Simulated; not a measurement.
**WP2 (CdI2 type): other levels of theory at one geometry**

An exercise on one series of results from a longer session: the logs are not shown, and one member is left open.

Method: DFT at several levels, plane waves, PAW.

1 further run of the same task is left out (it didn't finish). Runs told in other sessions of the task aren't counted.

## The system as given

Symmetry: P-3m1, No. 164, trigonal system. Conventional cell: a = 3.137 Å, b = 3.137 Å, c = 5.234 Å, α = 90.00°, β = 90.00°, γ = 120.00°. W (site symmetry -3m) has 6 P at 2.47 Å in its first shell of neighbours. P (site symmetry 3m) has 3 W at 2.47 Å and 3 P at 2.61 Å in its first shell of neighbours.

Structure file:

```
CELL_PARAMETERS angstrom
3.13651 0.00000 0.00000
-1.56825 2.71630 0.00000
0.00000 0.00000 5.23366
ATOMIC_POSITIONS crystal
W 0.00000 0.00000 0.00000
P 0.33333 0.66667 0.32076
P 0.66667 0.33333 0.67924
```

This cell comes from an earlier session at PBE: 14.863 Å³/atom at 0.00 GPa, on a 12×12×8 mesh, a metal on this mesh.

Levels to run: PBE+SOC; r²SCAN; PBEsol; LDA. Hardware: 2 threads of Arm Neoverse V1, shared host.

The first run:

Input file input.yaml:

```yaml
crystal:
  lattice:
    - [3.1365082949, 0.0, 0.0]
    - [-1.5682541474, 2.7162958625, 0.0]
    - [0.0, 0.0, 5.2336613063]
  atoms:
    - { symbol: W, position: [0.0, 0.0, 0.0] }
    - { symbol: P, position: [0.3333333333, 0.6666666667, 0.3207620129] }
    - { symbol: P, position: [0.6666666667, 0.3333333333, 0.6792379871] }
basis:
  ecutwfc: 420
  ecutrho_ratio: 4
kpoints:
  mp_grid: { grid: [12, 12, 8] }
hamiltonian:
  xc: pbe
scf:
  occupations: { method: gaussian, width: 0.05 }
output:
  forces: true
  stress: true
  eigenvalues: true
  populations: true
  dos: { projected: true, de: 0.02 }
  write_density: true
  write_potential: true
  elf: true
  volumetric_format: npy
magnetization:
  noncollinear: true
  spin_orbit: true
```

Run with:

```
dft run input.yaml --threads 2 --pin off --max-ram 2662MiB --backend cpu --events-out ev --progress --plain --runs-dir out
```

Among the steps run: PBE+SOC; r²SCAN; PBEsol; LDA.

One of the session's tables, all rows but one given; the rest of the session is left out.

| level | pressure (GPa) |
| --- | --- |
| PBE | 0.0 |
| LDA | -8.5 |
| PBEsol | -5.7 |
| PBE+SOC | 0.0 |
| r²SCAN | ? |

Q: Estimate the row for r²SCAN from the others.

The run gave: pressure (GPa): -2.0. In the column «pressure (GPa)» it lies between PBEsol (-5.7) and PBE (0.0).

The pressure runs from -8.5 GPa (LDA) to 0.0 GPa (PBE); a negative pressure means that level wants a smaller cell, a positive one a larger cell. Total energies of different levels have different zeros and can't be compared.

Wall-clock times with 3 atoms in the input: LDA single point, 3.3 s; PBEsol single point, 3.3 s; r2SCAN single point, 7.7 s; PBE single point, 22 s; PBE single point with spin-orbit coupling, 26 s. They ran on 2 threads of Arm Neoverse V1. The times give a sense of scale, and aren't a controlled comparison. The machines were shared with other jobs. The program was a development build.
